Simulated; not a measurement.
# Sc on Pb(111): change of the work function, part 2 of 6

Wanted: Δφ(θ) for Sc/Pb(111), starting from the fcc site.

Plane-wave DFT, PBE, built-in PAW.

So far, work function, upper face (eV): step 2 (the clean slab) 3.75.

## Step 3: Adsorbate added, k-mesh 5×5×1, coverage 0.25 ML

System of this step: Sc/Pb(111). The cell holds 17 atoms: 16 Pb and 1 Sc. Cell: a = 7.000 Å, b = 7.000 Å, c = 29.314 Å, α = 90.0°, β = 90.0°, γ = 60.0°. Vacuum lies along c.

The clean slab as it ended is repeated in the plane and the adsorbate is set on one face; the cell's size fixes the coverage, and the k-mesh shrinks with it to keep the sampling density about even. Adsorbate and upper layers relax, since the dipole depends on the height.

The input, input.yaml:

```yaml
crystal:
  lattice:
    - [7.0003571338, 1.0e-10, 0.0]
    - [3.5001785668, 6.0624871134, 0.0]
    - [0.0, 0.0, 29.3137668946]
  atoms:
    - { symbol: Pb, position: [0.0, 0.0, 0.3070229777] }
    - { symbol: Pb, position: [0.1666666667, 0.1666666667, 0.4045158671] }
    - { symbol: Pb, position: [0.3333333333, 0.3333333333, 0.5071787413] }
    - { symbol: Pb, position: [0.0, 0.0, 0.6032031443] }
    - { symbol: Pb, position: [0.0, 0.5, 0.3070229777] }
    - { symbol: Pb, position: [0.1666666667, 0.6666666667, 0.4045158671] }
    - { symbol: Pb, position: [0.3333333333, 0.8333333333, 0.5071787413] }
    - { symbol: Pb, position: [0.0, 0.5, 0.6032031443] }
    - { symbol: Pb, position: [0.5, 0.0, 0.3070229777] }
    - { symbol: Pb, position: [0.6666666667, 0.1666666667, 0.4045158671] }
    - { symbol: Pb, position: [0.8333333333, 0.3333333333, 0.5071787413] }
    - { symbol: Pb, position: [0.5, 0.0, 0.6032031443] }
    - { symbol: Pb, position: [0.5, 0.5, 0.3070229777] }
    - { symbol: Pb, position: [0.6666666667, 0.6666666667, 0.4045158671] }
    - { symbol: Pb, position: [0.8333333333, 0.8333333333, 0.5071787413] }
    - { symbol: Pb, position: [0.5, 0.5, 0.6032031443] }
    - { symbol: Sc, position: [0.1666666667, 0.1666666667, 0.6929770223] }
kpoints:
  mp_grid: { grid: [5, 5, 1] }
hamiltonian:
  xc: pbe
scf:
  occupations: { method: fermi_dirac, width: 0.1 }
  convergence: { dr2_threshold: 1.0e-08 }
efield:
  axis: 3
  dipole_correction: true
  ramp_position: 0.97
  ramp_width: 0.06
relax:
  f_tol: 0.02
  max_steps: 60
  constraints: [{ sites: [0, 1, 4, 5, 8, 9, 12, 13] }]
output:
  bader: true
  dos: { projected: true, e_range: [-8, 4] }
  write_potential: true
  write_density: true
  volumetric_format: npy
  elf: true
```

Run with:

```console
dft run input.yaml --threads 4 --pin off --max-ram 12288MiB --backend cpu --events-out ev --progress --plain --runs-dir out
```

Numbers of over 12 decimals in the logs are rounded to 6 here.

Log:

```text
[...]
Crystal: 17 atoms, lattice volume = 1244.064 Å³
Basis set: ecut = 420 eV, 24319 PW (Γ), exchange–correlation on 96×96×400 points (8 copies of the dense FFT grid, shifted against one another)
Bands: 141, of which v1, the nominal top of the filled ones, is band 118 counted from 1 (117 counted from 0)
Symmetry: 6 space group operations
[...]
k-points: 5 of 25 (time reversal used)
[...]
SCF iter   1: F=—  HF=-192634.898845 eV  |F-HF|=—  |Δ(HF+E_count)|=         —  Δρ=7.39e-3  dr2=9.78e0  ethr=1.77e-3  p=0.298 e·Å  D=4.33e-2 V/Å  ΔV_dip=-1.27 eV  dr2_dipole=5.87e0  V_vac-E_F(+/−)=2.57/3.84 eV  ⟨swp⟩=7.8  Hψ=2850  notcnv=0
[...]
SCF iter  10: F=-192634.728569 eV  HF=-192634.728569 eV  |F-HF|=7.39e-9  |Δ(HF+E_count)|=   5.26e-8  Δρ=3.69e-7  dr2=9.03e-9  ethr=4.26e-12  p=0.159 e·Å  D=2.31e-2 V/Å  ΔV_dip=-0.68 eV  dr2_dipole=4.76e-9  V_vac-E_F(+/−)=3.08/3.75 eV  ⟨swp⟩=13.8  Hψ=5201  notcnv=0
SCF 1 converged in 10 iterations: F = -192634.728569 eV  dr2 = 9.03e-9
[...]
relax step   1: F+E_penalty+E_count = -192634.72856938 eV  Δ(F+E_penalty+E_count) = +0.000e0 eV  max|allowed force component| = 1.252e0 eV/Å  Δτ_max = 0.0000 Å  (10 SCF iters, accepted)
[...]
SCF iter   1: F=—  HF=-192635.026479 eV  |F-HF|=—  |Δ(HF+E_count)|=         —  Δρ=3.51e-3  dr2=3.77e-1  ethr=1.33e-4  p=0.159 e·Å  D=2.31e-2 V/Å  ΔV_dip=-0.68 eV  dr2_dipole=4.77e-2  V_vac-E_F(+/−)=3.09/3.76 eV  ⟨swp⟩=1.0  Hψ=2226  notcnv=0  defer=3
[...]
eigensolver tolerance schedule calibrated: the retry pair's looser diagonalisation under-reported the residual by θ = 0.17 (0.12/decade); ethr = c·dr2/N_el runs at the constant in force after the calibration composes with the one it found (an armed cap, an earlier calibration), c = 6.5e-2
[...]
SCF iter   2: F=—  HF=-192635.003204 eV  |F-HF|=—  |Δ(HF+E_count)|=   2.33e-2  Δρ=1.68e-3  dr2=6.32e-2  ethr=1.04e-4  p=0.193 e·Å  D=2.81e-2 V/Å  ΔV_dip=-0.82 eV  dr2_dipole=8.48e-4  V_vac-E_F(+/−)=2.91/3.73 eV  ⟨swp⟩=2.2  Hψ=1399  notcnv=0  defer=3
[...]
SCF iter  10: F=-192634.999755 eV  HF=-192634.999755 eV  |F-HF|=1.54e-9  |Δ(HF+E_count)|=   1.02e-8  Δρ=2.49e-7  dr2=1.18e-9  ethr=2.76e-12  p=0.187 e·Å  D=2.72e-2 V/Å  ΔV_dip=-0.80 eV  dr2_dipole=7.19e-11  V_vac-E_F(+/−)=2.93/3.73 eV  ⟨swp⟩=11.0  Hψ=4856  notcnv=0
SCF 2 converged in 10 iterations: F = -192634.999755 eV  dr2 = 1.18e-9
relax step   2: F+E_penalty+E_count = -192634.99975518 eV  Δ(F+E_penalty+E_count) = -2.712e-1 eV  max|allowed force component| = 9.405e-1 eV/Å  Δτ_max = 0.1970 Å  (10 SCF iters, accepted)
SCF iter   1: F=—  HF=-192635.171756 eV  |F-HF|=—  |Δ(HF+E_count)|=         —  Δρ=3.91e-3  dr2=5.68e-1  ethr=1.37e-3  p=0.187 e·Å  D=2.72e-2 V/Å  ΔV_dip=-0.80 eV  dr2_dipole=9.03e-2  V_vac-E_F(+/−)=2.95/3.75 eV  ⟨swp⟩=4.6  Hψ=1458  notcnv=0  defer=3
[...]
SCF iter   9: F=-192635.135840 eV  HF=-192635.135840 eV  |F-HF|=2.36e-9  |Δ(HF+E_count)|=   2.45e-7  Δρ=6.81e-7  dr2=9.46e-9  ethr=4.26e-12  p=0.214 e·Å  D=3.11e-2 V/Å  ΔV_dip=-0.91 eV  dr2_dipole=3.06e-10  V_vac-E_F(+/−)=2.79/3.71 eV  ⟨swp⟩=12.6  Hψ=5069  notcnv=0
SCF 3 converged in 9 iterations: F = -192635.135840 eV  dr2 = 9.46e-9
relax step   3: F+E_penalty+E_count = -192635.13584042 eV  Δ(F+E_penalty+E_count) = -1.361e-1 eV  max|allowed force component| = 2.100e-1 eV/Å  Δτ_max = 0.1948 Å  (9 SCF iters, accepted)
[...]
relax step   4: F+E_penalty+E_count = -192635.18144089 eV  Δ(F+E_penalty+E_count) = -4.560e-2 eV  max|allowed force component| = 1.021e-1 eV/Å  Δτ_max = 0.1923 Å  (10 SCF iters, accepted)
[...]
relax step   5: F+E_penalty+E_count = -192635.19234323 eV  Δ(F+E_penalty+E_count) = -1.090e-2 eV  max|allowed force component| = 8.314e-2 eV/Å  Δτ_max = 0.1396 Å  (10 SCF iters, accepted)
SCF iter   1: F=—  HF=-192635.198244 eV  |F-HF|=—  |Δ(HF+E_count)|=         —  Δρ=1.03e-3  dr2=1.04e-1  ethr=3.07e-4  p=0.222 e·Å  D=3.23e-2 V/Å  ΔV_dip=-0.95 eV  dr2_dipole=3.60e-2  V_vac-E_F(+/−)=2.73/3.68 eV  ⟨swp⟩=3.6  Hψ=1156  notcnv=0  defer=3
[...]
SCF iter   9: F=-192635.195326 eV  HF=-192635.195326 eV  |F-HF|=7.28e-10  |Δ(HF+E_count)|=   1.35e-8  Δρ=1.44e-7  dr2=1.46e-9  ethr=4.26e-12  p=0.224 e·Å  D=3.25e-2 V/Å  ΔV_dip=-0.95 eV  dr2_dipole=5.76e-10  V_vac-E_F(+/−)=2.71/3.67 eV  ⟨swp⟩=9.4  Hψ=4298  notcnv=0
SCF 6 converged in 9 iterations: F = -192635.195326 eV  dr2 = 1.46e-9
relax step   6: F+E_penalty+E_count = -192635.19532571 eV  Δ(F+E_penalty+E_count) = -2.982e-3 eV  max|allowed force component| = 7.135e-3 eV/Å  Δτ_max = 0.0292 Å  (9 SCF iters, accepted)
NSCF: frozen V_eff on 5 k-points
[...]
WARN: The output density's exchange-correlation potential varies sharply where the density is thin. Do not read a vacuum level from v_tot or v_xc, or from such a field of the output density. On a cell that repeats whose density bears no net charge and no dipole along the vacuum's axis use v_es (v_loc + v_h of the components); under efield.dipole_correction with no amplitude use v_es + v_field, which holds any externa [...]
SCF converged after 9 iterations
Free energy (F): -192635.195326 eV
[...]
Internal energy: -192634.752849 eV  (E = F + TS)
E sigma→0 (E₀):  -192634.974087 eV
Entropy (-TS):   -0.442476 eV (-26.028 meV/atom)
Fermi energy:    2.632031 eV
Dipole field:    D = 0.032528 V/Å  (p = 0.223637 e·Å, saw-weighted, corrected)
Work function:   Φ+ = 2.7119 eV   Φ− = 3.6654 eV
[...]
--- Forces (eV/Å), atoms counted from 1 ---
  atom   1  Pb     0.03012185     0.01739086     0.08485490
  atom   2  Pb    -0.00000000     0.00000000    -0.07931058
  atom   3  Pb    -0.00180610    -0.00104275    -0.00092028
  atom   4  Pb     0.00163038     0.00094130    -0.00330267
  atom   5  Pb     0.00000000    -0.03478172     0.08485490
  atom   6  Pb     0.01726969    -0.00997066    -0.08609960
  atom   7  Pb    -0.00000000     0.00208551    -0.00092028
  atom   8  Pb     0.00000000    -0.00188260    -0.00330267
  atom   9  Pb    -0.03012185     0.01739086     0.08485490
  atom  10  Pb    -0.00000000     0.01994132    -0.08609960
  atom  11  Pb     0.00180610    -0.00104275    -0.00092028
  atom  12  Pb    -0.00163038     0.00094130    -0.00330267
  atom  13  Pb     0.00000000    -0.00000000     0.09551909
  atom  14  Pb    -0.01726969    -0.00997066    -0.08609960
  atom  15  Pb     0.00000000     0.00000000    -0.00713511
  atom  16  Pb     0.00000000    -0.00000000     0.00524866
  atom  17  Sc     0.00000000     0.00000000     0.00210346
  max |Σ_I F_I| component: 2.26e-5 eV/Å
--- Band table (eV; the first three rows and the last of 5) ---
  k-point 0: bands = [... 114 lower, 2.5681, 2.6548, 2.6548, 3.1467, 3.2908, 3.2908, 3.2953, 3.6081, ... 19 higher]
  k-point 1: bands = [... 114 lower, 2.0499, 2.5179, 2.5722, 2.7900, 3.1274, 3.2589, 3.2784, 3.3388, ... 19 higher]
  k-point 2: bands = [... 114 lower, 2.0419, 2.1329, 2.6406, 2.7026, 2.7985, 2.8556, 3.0058, 3.1283, ... 19 higher]
  k-point 4: bands = [... 114 lower, 2.3140, 2.4466, 2.4551, 2.4988, 2.6491, 2.7406, 2.9293, 2.9895, ... 19 higher]
--- Relaxed structure (6 steps of the walk, 6 accepted, 0 SCFs on fresh bases) ---
  F+E_penalty+E_count = -192635.19532571 eV   max|allowed force component| = 7.135e-3 eV/Å
  atoms:
    - { symbol: Pb, position: [-1.7959490104491815e-17, -1.7959490104491818e-17, 0.307023] }
    - { symbol: Pb, position: [0.166667, 0.166667, 0.404516] }
    - { symbol: Pb, position: [0.334845, 0.334845, 0.507401] }
    - { symbol: Pb, position: [-0.00945366, -0.00945366, 0.601010] }
    - { symbol: Pb, position: [-8.326672684688674e-17, 0.500000, 0.307023] }
    - { symbol: Pb, position: [0.166667, 0.666667, 0.404516] }
    - { symbol: Pb, position: [0.334845, 0.830311, 0.507401] }
    - { symbol: Pb, position: [-0.00945366, 0.518907, 0.601010] }
    - { symbol: Pb, position: [0.500000, -1.7959490106511302e-17, 0.307023] }
    - { symbol: Pb, position: [0.666667, 0.166667, 0.404516] }
    - { symbol: Pb, position: [0.830311, 0.334845, 0.507401] }
    - { symbol: Pb, position: [0.518907, -0.00945366, 0.601010] }
    - { symbol: Pb, position: [0.500000, 0.500000, 0.307023] }
    - { symbol: Pb, position: [0.666667, 0.666667, 0.404516] }
    - { symbol: Pb, position: [0.833333, 0.833333, 0.502341] }
    - { symbol: Pb, position: [0.500000, 0.500000, 0.607345] }
    - { symbol: Sc, position: [0.166667, 0.166667, 0.669236] }
--- Bader charges: 17 sites ---
  site symbol  charge [e]  shift [e]
     0     Pb      0.0032     0.0000
     1     Pb      0.0051     0.0000
     2     Pb      0.0240     0.0000
     3     Pb     -0.3383     0.0001
     4     Pb      0.0032     0.0000
     5     Pb     -0.0225     0.0000
     6     Pb      0.0240     0.0000
     7     Pb     -0.3382     0.0001
     8     Pb      0.0032     0.0000
     9     Pb     -0.0225     0.0000
    10     Pb      0.0240     0.0000
    11     Pb     -0.3382     0.0001
    12     Pb      0.0095     0.0000
    13     Pb     -0.0225     0.0000
    14     Pb      0.1030     0.0000
    15     Pb      0.0037     0.0000
    16     Sc      0.8793     0.0002
  estimated error of the sums over rays = 3.0e-4 e
```

Run time: 2.9 min. Hardware: 4 threads of Arm Neoverse V2, shared host; peak memory 3.8 GiB; 11 min of CPU time.

Step by step:

```csv
step,energy less that of the first step (eV),largest force component (eV/Å)
1,0.0000,1.2525
2,-0.2712,0.9405
3,-0.4073,0.2100
4,-0.4529,0.1021
5,-0.4638,0.0831
6,-0.4668,0.0071
```

The run keeps the 6 symmetry operations that it works with, so distortions that break them were not tested.

The atoms that moved most (Å):

```csv
atom,dx,dy,dz,length
Sc17,0.000,0.000,-0.696,0.696
Pb15,0.000,0.000,-0.142,0.142
Pb4,-0.099,-0.057,-0.064,0.131
Pb8,0.000,0.115,-0.064,0.131
Pb12,0.099,-0.057,-0.064,0.131
Pb16,0.000,0.000,0.121,0.121
Pb11,-0.016,0.009,0.007,0.019
Pb3,0.016,0.009,0.007,0.019
```

Final coordinates:

```
Pb Sc
1.0
     7.00036    0.00000    0.00000
     3.50018    6.06249    0.00000
     0.00000    0.00000   29.31377
Pb Sc
16 1
Direct
  0.00000 0.00000 0.30702
  0.16667 0.16667 0.40452
  0.33484 0.33484 0.50740
  0.99055 0.99055 0.60101
  0.00000 0.50000 0.30702
  0.16667 0.66667 0.40452
  0.33484 0.83031 0.50740
  0.99055 0.51891 0.60101
  0.50000 0.00000 0.30702
  0.66667 0.16667 0.40452
  0.83031 0.33484 0.50740
  0.51891 0.99055 0.60101
  0.50000 0.50000 0.30702
  0.66667 0.66667 0.40452
  0.83333 0.83333 0.50234
  0.50000 0.50000 0.60734
  0.16667 0.16667 0.66924
```

This step gave:

```
energy at zero smearing        : -192634.9741 eV
work function, upper face      : 2.712 eV
work function, lower face      : 3.665 eV
dipole along the normal        : 0.2236 e·Å
step between the vacuum levels : -0.9535 eV
```

Running mean over 2.858 Å of the planar mean; the ramp of the sawtooth is left out. Table of electron's electrostatic potential energy less the Fermi level by z:

z (Å), electron's electrostatic potential energy less the Fermi level (eV) and a bar from the least value:
```
      3.5       3.67 ##############################
      4.0       3.66 ##############################
      4.5       3.66 ##############################
      5.0       3.65 ##############################
      5.5       3.62 ##############################
      6.0       3.51 ##############################
      6.5       3.16 ############################
      7.0       1.86 ########################
      7.5      -0.62 ################
      8.0      -3.23 ########
      8.5      -4.94 ###
      9.0      -5.39 #
      9.5      -5.47 #
     10.0      -5.48 #
     10.5      -5.50 #
     11.0      -5.50 #
     11.5      -5.49 #
     12.0      -5.45 #
     12.5      -5.27 ##
     13.0      -4.96 ###
     13.5      -4.93 ###
     14.0      -5.14 ##
     14.5      -5.47 #
     15.0      -5.56 #
     15.5      -5.63 
     16.0      -5.67 
     16.5      -5.63 
     17.0      -5.55 #
     17.5      -5.59 #
     18.0      -5.78 
     18.5      -5.28 ##
     19.0      -3.39 ########
     19.5      -1.11 ###############
     20.0       0.47 ####################
     20.5       1.05 ######################
     21.0       1.61 #######################
     21.5       2.17 #########################
     22.0       2.48 ##########################
     22.5       2.61 ###########################
     23.0       2.67 ###########################
     23.5       2.69 ###########################
     24.0       2.70 ###########################
     24.5       2.71 ###########################
     25.0       2.71 ###########################
     25.5       2.71 ###########################
     26.0       2.71 ###########################
```

The density of states has structure finer than the step of the table below, so its rows give means over 0.25 eV, whole bins alone (the curve runs from -8 to 1.98 eV). Peaks (eV: height): -7.850: 27.3, -7.280: 47.4, -6.830: 86.5, -0.570: 26.8, 0.630: 35.4, 0.720: 31.3, 1.560: 29.2.

The density of states by energy, zero at the Fermi level; means over each step:

```csv
energy (eV),density of states (states/eV a cell)
-7.75,9.01
-7.50,7.88
-7.25,17.2
-7.00,11.6
-6.75,12.7
-6.50,0
-6.25,0
-6.00,0
-5.75,0
-5.50,0
-5.25,0
-5.00,0
-4.75,0
-4.50,0
-4.25,0
-4.00,0.00789
-3.75,1.18
-3.50,3.67
-3.25,4.18
-3.00,6.14
-2.75,10.8
-2.50,12.6
-2.25,13.2
-2.00,14.3
-1.75,11.9
-1.50,10.6
-1.25,10.5
-1.00,4.87
-0.75,6.18
-0.50,8.93
-0.25,11.9
0.00,13.0
0.25,12.8
0.50,16.3
0.75,21.6
1.00,11.7
1.25,11.7
1.50,20.6
1.75,16.3
```

Projected DOS per atom over height of the atomic layer and energy from the Fermi level. Layers: Pb4 Pb4 Pb4 Pb4 Sc from below.

Values in states/eV, 22 rows by 5 columns, each cell a mean:
```
0.8 0.8 0.7 0.8 1.4
0.8 0.7 0.7 0.7 2.3
0.7 0.4 0.7 0.6 7.8
0.5 0.4 0.4 0.5 5.1
0.8 0.6 0.5 0.7 3.1
0.4 0.4 0.5 0.5 1.0
0.6 0.4 0.2 0.6 0.5
0.8 0.6 0.5 0.6 0.7
0.9 0.8 0.7 0.8 0.5
0.6 0.8 0.8 0.7 0.3
0.5 0.6 0.7 0.7 0.3
0.2 0.3 0.3 0.3 0.1
0.1 0.1 0.2 0.1 0.0
0.0 0.0 0.0 0.0 0.0
0.0 0.0 0.0 0.0 0.0
0.0 0.0 0.0 0.0 0.0
0.0 0.0 0.0 0.0 0.0
0.0 0.0 0.0 0.0 0.0
0.0 0.0 0.0 0.0 0.0
0.7 0.7 0.6 0.5 0.1
0.8 0.7 0.6 0.8 0.1
0.8 0.7 0.7 0.8 0.1
```
Columns: height of the atomic layer (Å) from 9 to 19.6 (not evenly spaced); rows upwards: energy from the Fermi level (eV) from -7.96 to 1.95.

ELF in the ca plane at fractional y = 0.167, with atoms of Pb and Sc within 0.2 Å of it. It is the smooth field of the valence electrons, not physical close to the nuclei.

Ten even steps from '0' (0.00) to '9' (0.71), each cell a mean:
```
33333322245554433444556531112345432100000000
22333222345555433445556653222333211000000000
33444432244554433444455544322111100000000000
34555543234444323344444332211000000000000000
45433554223333222333333221100000000000000000
45200354322222111223332211000000000000000000
45200354322222111223332211000000000000000000
45422554323332212233333221100000000000000000
34555543234444323344444332111000000000000000
33444432244554433444455543321111100000000000
23333222345555433445556654222232211000000000
33333322245554433445556531112344432100000000
34455442234444322344555211101356653210000000
45545553223443222234442378621257775321000000
45311454222322111123322888961157876421000000
45100354322222111123323952871147886421000000
45301454322222111123322887961147886421000000
45544553223433222234442489731257875321000000
34455542234444322344554222101356654210000000
```
Columns run along c (16.0 Å, from fractional 0.37 to 0.91 of the cell), rows up along a (7.0 Å). Atoms in or near the plane, at fractional coordinates: Pb at (0.40, 0.17), Pb at (0.40, 0.67), Sc at (0.67, 0.17).

Valence density in the ca plane at fractional y = 0.167, with atoms of Pb and Sc within 0.2 Å of it. It is the smooth field of the valence electrons, not physical close to the nuclei.

Ten steps, logarithmic in the rise over the least value, from '0' (0.0 e/Å³) to '9' (8.7 e/Å³), each cell a mean:
```
11222111123343211233332111000000000000000000
11111111123443222234332110000000000000000000
11222211123333211233322100000000000000000000
23455321112222111222221100000000000000000000
24677632111211111112211000000000000000000000
35899742111111111111111000000000000000000000
36899742111111101111111000000000000000000000
24788642111111111111111000000000000000000000
23455421112222111122221100000000000000000000
12232211122333211233321100000000000000000000
11111111123443222234332110000000000000000000
11122111123443221233332111000000000000000000
12333321112332211122222222110000000000000000
23566532111222111112222456521000000000000000
35798742111111110111123688741000000000000000
36899752111111100111123799852000000000000000
35899742111111100111123689841000000000000000
24676532111221111112222466521000000000000000
12344321112332211122222222210000000000000000
```
Columns run along c (16.0 Å, from fractional 0.37 to 0.91 of the cell), rows up along a (7.0 Å). Atoms in or near the plane, at fractional coordinates: Pb at (0.40, 0.17), Pb at (0.40, 0.67), Sc at (0.67, 0.17).

Electrostatic potential energy in the ca plane at fractional y = 0.167, with atoms of Pb and Sc within 0.2 Å of it. With pseudopotentials it is smooth inside the atoms' cores, unlike the true potential.

Values in eV, 10 rows by 16 columns, each cell a mean:
```
  4   2   4   1  -9   2  -1  -4   3   3   4   5   5   6   6   6
  1  -6   3   2  -4   3   1  -2   5   5   5   6   6   6   6   6
-16 -34  -8   4   3   5   4   4   6   6   6   6   6   6   6   6
-20 -30 -12   5   4   5   5   4   6   6   6   6   6   6   6   6
 -5 -20   0   3   0   4   2   1   5   6   6   6   6   6   6   6
  4   2   4   1  -9   2  -1  -4   4   4   5   5   6   6   6   6
  1  -6   3   2  -3   3   2   0  -1  -3   2   5   5   6   6   6
-16 -34  -8   4   3   5   5   3 -18 -28  -2   4   5   6   6   6
-21 -30 -12   5   4   5   6   3 -23 -33  -3   4   5   6   6   6
 -5 -20   0   3   0   4   3   2  -6 -12   1   5   5   6   6   6
```
Columns run along c (16.0 Å, from fractional 0.37 to 0.91 of the cell; values clipped at the 3rd and 97th percentile), rows up along a (7.0 Å). Atoms in or near the plane, at fractional coordinates: Pb at (0.40, 0.17), Pb at (0.40, 0.67), Sc at (0.67, 0.17).

The relaxation took 6 steps and lowered the energy by 0.47 eV; the largest force on the free atoms ends at 0.0071 eV/Å.

By hand: a sheet of dipoles makes a step −p/(ε₀A) in the electron's potential. With e/ε₀ = 180.95 V·Å, p = 0.2236 e·Å and A = 42.44 Å², that is −180.95 × (0.2236) / 42.44 = -0.954 eV, and the two vacuum levels of the run differ by -0.954 eV.

The covered face has 2.71 eV, -1.04 eV against the clean one; the bare back face has moved by -0.08 eV, a measure of how thin the slab is.

[end of part 2 of 6]

[Logs are printed without paths, hosts, clocks, repeated set-up lines and the standing remarks that a program may print on its own settings, such as how far it seeks lower states.]

[Hosts, paths, dates, database ids (printed as entryN), source tags and the programs' standing remarks are cut or masked in the printed files.]

[Maps of the electrostatic potential energy from the program leave out the sawtooth potential of an applied field or a dipole correction, so their vacuum need not be flat; planar profiles and work functions include it.]

[The density of states shown here was stored with 400 of the rows of the run's finer table, so its peaks can read low, often by over a quarter, or be missed, and its means over a window can be off by a tenth or more.]
